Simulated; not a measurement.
V, dhcp: geometry optimisation

The calculation used an electronic-structure code, DFT, revPBE, plane waves (420 eV) with PAW, scalar-relativistic. The PAW files were generated under PBE, with cores re-solved for the functional.

k-point mesh 13×13×4, Fermi-Dirac smearing 0.1 eV, no spin polarisation. Cell and atoms relax.

Starting structure:

```yaml
crystal:
  lattice:
    - [2.6940739632, 0.0, 0.0]
    - [-1.3470369816, 2.3331364918, 0.0]
    - [0.0, 0.0, 8.7988455638]
  atoms:
    - { symbol: V, position: [0.0, 0.0, 0.0] }
    - { symbol: V, position: [0.0, 0.0, 0.5] }
    - { symbol: V, position: [0.3333333333, 0.6666666667, 0.25] }
    - { symbol: V, position: [0.6666666667, 0.3333333333, 0.75] }
hamiltonian:
  xc: revpbe
  pseudopotentials:
    kind: paw
    paw:
      V: "pseudopotentials/V.paw"
basis:
  ecutwfc: 420
  fft_grid_basis: typed
kpoints:
  mp_grid: { grid: [13, 13, 4], shift: [0, 0, 0] }
magnetization:
  spin_polarized: false
scf:
  occupations: { method: fermi_dirac, width: 0.1 }
relax:
  max_steps: 60
  f_tol: 0.01
  cell: {}
```

**Question.** What cell does the relaxation end in?

**Answer.** P6_3/mmc with a = 2.650 Å, c = 9.284 Å (c/a = 3.503); 14.12 Å³ per atom against 13.83 at the start (2.1 %).

**Question.** How much energy does the relaxation gain?

**Answer.** 13.5 meV per atom.

The revPBE relaxation behind this (4 atoms in its input) took 23 s (wall time) on 2 threads of Arm Neoverse V1. The host was shared, and the program was a development build.
